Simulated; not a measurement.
## Structure optimisation: osmium, fcc

Theory: DFT, PBEsol, plane waves (420 eV) with PAW, scalar-relativistic. (PAW data from PBE, frozen cores regenerated.)

k-point mesh 14×14×14, Fermi-Dirac smearing 0.1 eV, no spin polarisation. Cell and atoms relax.

Starting structure:

```xyz
1
Lattice="0.0000 1.9125 1.9125 1.9125 0.0000 1.9125 1.9125 1.9125 0.0000" Properties=species:S:1:pos:R:3 pbc="T T T"
Os    0.0000    0.0000    0.0000
```

Question: What cell does the relaxation end in?

Answer: Fm-3m with a = 3.822 Å; 13.96 Å³ per atom against 13.99 at the start (-0.2 %).

Question: How much energy does the relaxation gain?

Answer: 0.1 meV per atom.

The PBEsol relaxation behind this took 3.2 s of wall time on 2 threads of Arm Neoverse N1. The host was shared, so the time is rough. The program was a development build.
